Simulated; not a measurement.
# Run, TiPb₂

input.yaml

```yaml
crystal:
  lattice:
    - [-3.47991266, 3.47991266, 2.96369261]
    - [3.47991266, -3.47991266, 2.96369261]
    - [3.47991266, 3.47991266, -2.96369261]
  atoms:
    - { symbol: Pb, position: [0.658, 0.158, 0.816] }
    - { symbol: Pb, position: [0.158, 0.342, 0.5] }
    - { symbol: Pb, position: [0.342, 0.842, 0.184] }
    - { symbol: Pb, position: [0.842, 0.658, 0.5] }
    - { symbol: Ti, position: [0.25, 0.25, 0.0], spin: 1, spin_axis: [0.60575, 0.60575, -0.51589] }
    - { symbol: Ti, position: [0.75, 0.75, 0.0], spin: -1, spin_axis: [0.60575, 0.60575, -0.51589] }
  symmetry: { tolerance: 0.0003 }
kpoints:
  mp_grid: { grid: [6, 6, 6], shift: [0, 0, 0] }
  band_path:
    path:
      - [0.0, 0.0, 0.0]
      - [0.0, 0.0, 0.5]
      - [-0.5, 0.5, 0.5]
      - [0.0, 0.0, 0.0]
      - [0.43132999, 0.43132999, -0.43132999]
      - [-0.43132999, 0.56867001, 0.43132999]
      - [-0.5, 0.5, 0.5]
      - [0.0, 0.0, 0.5]
      - [0.25, 0.25, 0.25]
      - [0.0, 0.5, 0.0]
      - [0.0, 0.0, 0.0]
    npoints: 6
magnetization:
  noncollinear: true
  spin_orbit: true
scf:
  occupations: { method: fermi_dirac, width: 0.0352 }
  lower_state_search: "off"
  max_iter: 200
hamiltonian:
  pseudopotentials: { kind: paw_fr }
  xc: pbe
basis:
  ecutwfc: 420
  fft_grid_basis: typed
output:
  forces: true
  stress: true
  eigenvalues: true
  bader: true
  populations: true
  elf: true
  write_potential: true
  volumetric_format: npy
  dos:
    e_range: [-12, 8]
    de: 0.05
    projected: { site_lists: { Pb: [Pb], Ti: [Ti] } }
    method: { smearing: { sigma: 0.1, scheme: gaussian } }
checkpoint:
  read: saved_state
```

The saved state is an earlier solution for the same cell, perhaps on another mesh. The state carries no moments; the state need not be the lowest.

Excerpt of what it printed:

```
Warning: output.stress: scf.convergence.dr2_threshold = 1e-7 eV (the SCF's general default) is looser than the 6e-10 eV advised for a printed stress (1e-10 eV for each atom of the cell: 6).
Pseudopotentials: kind: paw_fr
Pseudopotential: Pb, paw_fr, valence charge 14, recommended cutoff 420 eV (normal), Pb.paw#standard-fr
Pseudopotential: Ti, paw_fr, valence charge 12, recommended cutoff 420 eV (normal), Ti.paw#standard-fr
Functional definition: PBE
  exchange = pbe_x(kappa = kappa, mu = beta*pi^2/3)
  correlation = pbe_c(beta = beta)
Crystal: 6 atoms, lattice volume = 143.559 Å³
Basis set: ecut = 420 eV, 2773 PW (Γ), exchange–correlation on 80×80×80 points (8 copies of the dense FFT grid, shifted against one another)
Bands: 96, of which v1, the nominal top of the filled ones, is band 80 counted from 1 (79 counted from 0)
Symmetry: 2 space group operations + 2 with time reversal
Magnetic group: BNS 12.60 (UNI 67), of the structure as read, at distance tolerance 1.6e-3 Å
k-points: 126 of 216
Initial density: read from a saved state, or passed on in memory by an earlier SCF of this step, an earlier step, the calling program or the single point that the run made first
Starting moments: Σ|m| = 2 μB on 2 of 6 sites; this step starts from the density that it was given
Functional: x = pbe(κ = 0.804, μ = 0.2195), c = pbe(β = 0.0667)
SCF iter   1: F=—  Δρ=2.89e-3  dr2=1.24e-2  dr2_m=4.04e-4  |M|=5.71e-19 ∫|m|=6.60e-3 μB mc-row=0.0e0
SCF iter   2: F=—  Δρ=1.68e-3  dr2=1.84e-3  dr2_m=2.01e-4  |M|=6.22e-19 ∫|m|=5.17e-3 μB mc-row=0.0e0
SCF iter   3: F=—  Δρ=1.02e-3  dr2=6.89e-4  dr2_m=9.96e-5  |M|=3.94e-19 ∫|m|=4.17e-3 μB mc-row=0.0e0
SCF iter   4: F=—  Δρ=2.34e-4  dr2=5.14e-5  dr2_m=4.93e-5  |M|=4.72e-19 ∫|m|=3.49e-3 μB mc-row=0.0e0
SCF iter   5: F=—  Δρ=1.65e-4  dr2=8.19e-6  dr2_m=2.45e-5  |M|=3.59e-19 ∫|m|=2.87e-3 μB mc-row=0.0e0
SCF iter   6: F=—  Δρ=1.17e-4  dr2=2.45e-6  dr2_m=1.22e-5  |M|=5.33e-19 ∫|m|=2.40e-3 μB mc-row=0.0e0
SCF iter   7: F=—  Δρ=8.23e-5  dr2=1.96e-7  dr2_m=6.07e-6  |M|=3.08e-19 ∫|m|=2.03e-3 μB mc-row=0.0e0
SCF iter   8: F=—  Δρ=5.82e-5  dr2=1.16e-7  dr2_m=3.03e-6  |M|=3.62e-19 ∫|m|=1.75e-3 μB mc-row=0.0e0
SCF iter   9: F=—  Δρ=4.13e-5  dr2=4.65e-9  dr2_m=1.53e-6  |M|=2.95e-19 ∫|m|=1.54e-3 μB mc-row=0.0e0
SCF iter  10: F=—  Δρ=2.94e-5  dr2=2.69e-9  dr2_m=7.75e-7  |M|=4.03e-19 ∫|m|=1.37e-3 μB mc-row=0.0e0
SCF iter  11: F=—  Δρ=2.12e-5  dr2=1.79e-10  dr2_m=4.00e-7  |M|=5.19e-19 ∫|m|=1.24e-3 μB mc-row=0.0e0
SCF iter  12: F=—  Δρ=1.55e-5  dr2=1.06e-10  dr2_m=2.12e-7  |M|=3.63e-19 ∫|m|=1.13e-3 μB mc-row=0.0e0
SCF iter  13: F=—  Δρ=1.15e-5  dr2=3.39e-12  dr2_m=1.17e-7  |M|=2.67e-19 ∫|m|=1.04e-3 μB mc-row=0.0e0
SCF iter  14: F=-52779.5081 eV  Δρ=8.86e-6  dr2=1.92e-12  dr2_m=6.80e-8  |M|=1.57e-19 ∫|m|=9.54e-4 μB mc-row=0.0e0
SCF iter  15: F=-52779.5081 eV  Δρ=7.04e-6  dr2=3.00e-13  dr2_m=4.22e-8  |M|=9.47e-20 ∫|m|=8.79e-4 μB mc-row=0.0e0
SCF iter  16: F=-52779.5081 eV  Δρ=5.80e-6  dr2=1.47e-13  dr2_m=2.82e-8  |M|=1.68e-19 ∫|m|=8.10e-4 μB mc-row=0.0e0
SCF iter  17: F=-52779.5081 eV  Δρ=2.75e-6  dr2=4.30e-14  dr2_m=6.06e-9  |M|=1.03e-19 ∫|m|=4.45e-4 μB mc-row=0.0e0
SCF iter  18: F=-52779.5081 eV  Δρ=3.88e-7  dr2=1.78e-12  dr2_m=1.21e-10  |M|=2.67e-20 ∫|m|=8.09e-5 μB mc-row=0.0e0
SCF iter  19: F=-52779.5081 eV  Δρ=1.60e-7  dr2=6.75e-12  dr2_m=2.06e-11  |M|=7.56e-21 ∫|m|=3.55e-5 μB mc-row=0.0e0
Magnetization: |M| = 0.0000 μB,  M = ( 0.0000, +0.0000, +0.0000) μB
Absolute magnetization: 0.0000 μB (∫|m|, with the PAW one-centre terms)
  site 0: m = ( 0.0000, +0.0000, +0.0000) μB, |m| = 0.0000 μB  (R = 1.24 Å)
  site 1: m = ( 0.0000,  0.0000, +0.0000) μB, |m| = 0.0000 μB  (R = 1.24 Å)
  site 2: m = (+0.0000,  0.0000, +0.0000) μB, |m| = 0.0000 μB  (R = 1.24 Å)
  site 3: m = (+0.0000, +0.0000,  0.0000) μB, |m| = 0.0000 μB  (R = 1.24 Å)
  site 4: m = ( 0.0000,  0.0000, +0.0000) μB, |m| = 0.0000 μB  (R = 1.22 Å)
  site 5: m = (+0.0000, +0.0000,  0.0000) μB, |m| = 0.0000 μB  (R = 1.22 Å)
Free energy (F): -52779.5081 eV
Harris-Foulkes:  -52779.5081 eV  (|F-HF|=4.37e-11)
Internal energy: -52779.4832 eV  (E = F + TS)
E sigma→0 (E₀):  -52779.4956 eV
Entropy (-TS):   -0.0249 eV (-4.144 meV/atom)
Fermi energy:    12.4512 eV
--- Per-component energies (eV) ---
  E_band       = -379.4454
  E_kinetic    = 1713.1720
  E_local      = -5553.3493  (includes V_loc(G=0)·N_el)
  E_nonlocal   = 1422.1271
  E_hartree    = 2259.1473
  E_xc         = -1076.8107
  E_vxc        = -773.7614  (∫ρ·V_xc dr)
  E_paw        = -43889.7049  (= ΣΔE_a)
  E_vpaw       = -1705.9287  (= ΣTr[D̂ρ^β])
  E_aug_tail   = 0.0004  (compensation charges beyond the density's cutoff)
  E_ewald      = -7654.0651
  E_smearing   = -0.0249  (= −TS)
--- Forces (eV/Å), atoms counted from 1 ---
  atom   1  Pb     0.5192     0.5192     0.0000
  atom   2  Pb    -0.5192     0.5192     0.0000
  atom   3  Pb    -0.5192    -0.5192     0.0000
  atom   4  Pb     0.5192    -0.5192     0.0000
  atom   5  Ti     0.0000     0.0000     0.0000
  atom   6  Ti     0.0000     0.0000     0.0000
--- Stress (GPa, compression-positive) ---
        2.7299       0.0000       0.0000
        0.0000       2.7299       0.0000
        0.0000       0.0000      -1.2563
  P = ⅓ Tr σ = 1.4012 GPa (14.012 kbar)
--- Bader charges: 6 sites ---
  site symbol  charge [e]  shift [e]  m_x [muB]  m_y [muB]  m_z [muB]
     0     Pb     -0.4602     0.0017     0.0000     0.0000     0.0000
     1     Pb     -0.4602     0.0017     0.0000     0.0000     0.0000
     2     Pb     -0.4602     0.0017     0.0000     0.0000     0.0000
     3     Pb     -0.4602     0.0017     0.0000     0.0000     0.0000
     4     Ti      0.9204     0.0034     0.0000     0.0000     0.0000
     5     Ti      0.9203     0.0034     0.0000     0.0000     0.0000
```

Origin: a known structure type with other elements, at an estimated volume, so it need not be a known compound. Caveats: the SCF threshold is loose for a stress.

Time and hardware: the run behind this (6 atoms in its input) took 9.9 min (wall time) on 2 threads (processor not recorded). The program was a development build.
